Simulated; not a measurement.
**LaP**

```
CELL_PARAMETERS angstrom
0.00000 3.02607 3.02607
3.02607 0.00000 3.02607
3.02607 3.02607 0.00000
ATOMIC_POSITIONS crystal
La 0.00000 0.00000 0.00000
P 0.50000 0.50000 0.50000
```

Atom numbers follow the list: La1, P2.

The cell was built from the rocksalt type and relaxed in the same program, and has space group Fm-3m; it needn't be a known or the stable phase.

No spin–orbit coupling, which matters for the heavy atoms here.

All numbers are computed: DFT, PBE, all-electron LAPW, scalar-relativistic; DFT, PBE, PAW with the program's default frozen-core files, scalar-relativistic.

For LAPW: a Γ-centred 11×11×11 k mesh, Fermi–Dirac smearing of 0.08 eV, basis error target 0.25 meV/atom, no spin polarisation. PAW takes a cutoff of 420 eV at this cell. The runs share mesh, smearing and spin set-up. Values come from LAPW unless marked.

```json
{
 "Bader charges (from the PAW run)": "La1 +1.63, P2 -1.63 e",
 "Band gap": "none at this level of theory (metallic, semimetallic, or a small gap that the functional closes)",
 "Volume per atom": "27.71 Å³",
 "Pressure at this cell": "0.02 GPa"
}
```

Problem. Give the computed value. Density of states at the Fermi level (0.2 eV bin).

Solution. 0.03 states/eV per cell.

Problem. Give the computed value. Löwdin charges (with 0.03 e of the cell spilling out of the atomic basis, so their sizes and signs hang on that basis).

Solution. La1 0.49, P2 -0.46 e.

Cost: of two timed runs behind this (inputs of 2 atoms), the shorter needed 13 s of wall time and the longer 26 s, on one thread of Arm Neoverse V1. Launch command: `dft run input.yaml --threads 1 --pin off --max-ram 2048MiB --backend cpu --events-out ev --progress --plain --runs-dir out`. The hosts were shared with other jobs. The program was a development build.
